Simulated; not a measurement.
PbCl2 in the 3R-MoS2 structure (r2SCAN+rVV10 geometry), in the program:

```cif
data_structure
_symmetry_space_group_name_H-M 'R3m:H'
_symmetry_Int_Tables_number 160
_cell_length_a 4.1036
_cell_length_b 4.1036
_cell_length_c 18.5884
_cell_angle_alpha 90.000
_cell_angle_beta 90.000
_cell_angle_gamma 120.000
_cell_volume 271.09
loop_
_atom_site_label
_atom_site_type_symbol
_atom_site_symmetry_multiplicity
_atom_site_Wyckoff_symbol
_atom_site_fract_x
_atom_site_fract_y
_atom_site_fract_z
_atom_site_occupancy
Pb1 Pb 3 a 0.00000 0.00000 0.00012 1
Cl1 Cl 3 a 0.33333 0.66667 0.09148 1
Cl2 Cl 3 a 0.00000 0.00000 0.24174 1
```

G0W0@PBE with 339 empty bands, a screening cutoff of 140 eV and a 4×4×4 mesh (PAW, contour deformation) gives 4.552 eV over the mesh points, from a PBE gap of 3.228 eV; it sums over 353 bands with 335 plane waves in the screening and a wave cutoff of 420 eV. No extrapolation in bands, cutoff or mesh was made for G0W0. These are computed values for a spin-unpolarised cell that may be hypothetical; none is a measurement.

Question: Estimate the gap with starting point r2SCAN.

Answer: 4.765 eV (+0.213 eV), from a Kohn-Sham gap of 3.533 eV.

Question: Estimate the gap with empty bands 624, screening cutoff 210 eV.

Answer: 4.650 eV (+0.098 eV), from a Kohn-Sham gap of 3.228 eV.

Question: Estimate the gap with starting point HSE06.

Answer: 4.994 eV (+0.442 eV), from a Kohn-Sham gap of 4.098 eV.

Spin-orbit coupling is left out; in compounds of Pb, Bi, Tl or Hg it can lower a gap by up to about 1 eV, split its edges or invert the bands.

Timing: 4 timed runs behind this (inputs of 3 atoms) took 6.5 to 30 min of wall time each, on 2 threads of Arm Neoverse V1. Launch command: `dft run input.yaml --threads 2 --pin off --max-ram 3686MiB --backend cpu --events-out ev --progress --plain --runs-dir out`. The hosts were shared, and the program was a development build.
